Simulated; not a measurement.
Theory: DFT PBE, scalar-relativistic, plane waves, PAW. Settings: cutoff 420 eV, Γ-centred meshes spaced at most about 0.3 Å⁻¹, and about 0.25 Å⁻¹ or finer for metals (2π included), Gaussian smearing. No spin polarisation.

These are static total energies at zero pressure.

Compare these two cells of CuRh5, each relaxed at this level.

A.

```cif
data_structure
_symmetry_space_group_name_H-M 'P-3m1'
_symmetry_Int_Tables_number 164
_cell_length_a 2.7003
_cell_length_b 2.7003
_cell_length_c 26.1791
_cell_angle_alpha 90.000
_cell_angle_beta 90.000
_cell_angle_gamma 120.000
_cell_volume 165.31
loop_
_atom_site_label
_atom_site_type_symbol
_atom_site_symmetry_multiplicity
_atom_site_Wyckoff_symbol
_atom_site_fract_x
_atom_site_fract_y
_atom_site_fract_z
_atom_site_occupancy
Cu1 Cu 2 d 0.33333 0.66667 0.03829 1
Rh1 Rh 2 c 0.00000 0.00000 0.12008 1
Rh2 Rh 2 d 0.66667 0.33333 0.20406 1
Rh3 Rh 2 c 0.00000 0.00000 0.37307 1
Rh4 Rh 2 d 0.66667 0.33333 0.45770 1
Rh5 Rh 2 d 0.33333 0.66667 0.28848 1
```

B.

```cif
data_structure
_symmetry_space_group_name_H-M 'P4/mmm'
_symmetry_Int_Tables_number 123
_cell_length_a 2.7117
_cell_length_b 2.7117
_cell_length_c 11.2294
_cell_angle_alpha 90.000
_cell_angle_beta 90.000
_cell_angle_gamma 90.000
_cell_volume 82.57
loop_
_atom_site_label
_atom_site_type_symbol
_atom_site_symmetry_multiplicity
_atom_site_Wyckoff_symbol
_atom_site_fract_x
_atom_site_fract_y
_atom_site_fract_z
_atom_site_occupancy
Cu1 Cu 1 a 0.00000 0.00000 0.00000 1
Rh1 Rh 2 h 0.50000 0.50000 0.83731 1
Rh2 Rh 2 g 0.00000 0.00000 0.67113 1
Rh3 Rh 1 d 0.50000 0.50000 0.50000 1
```

Question: Which would you expect to be lower, and how large is the difference?

Answer: A is lower, by 21 meV/atom. A has Cu and Rh ordered on fcc sites, space group P-3m1 (No. 164), 13.8 Å³/atom and no gap on its mesh; B has Cu and Rh ordered on fcc sites, space group P4/mmm (No. 123), 13.8 Å³/atom and no gap. In A, Cu has 3 Cu at 2.54 Å, 3 Rh at 2.65 Å and 6 Cu at 2.70 Å; Rh on its first site has 3 Cu at 2.65 Å and 9 Rh at 2.70 Å; Rh on its second site is surrounded by 12 Rh at 2.70 Å; 3 more sites not described. In B, Cu has 8 Rh at 2.65 Å and 4 Cu at 2.71 Å; Rh on a site of symmetry 4mm is surrounded by 4 Cu at 2.65 Å and 8 Rh at 2.68–2.71 Å; Rh on a second site of symmetry 4mm has 12 Rh at 2.68–2.71 Å; 1 more site not described. Both come from invented guesses.

For metals, differences of a few meV/atom aren't resolved. Cells relaxed within their symmetry can be saddle points.
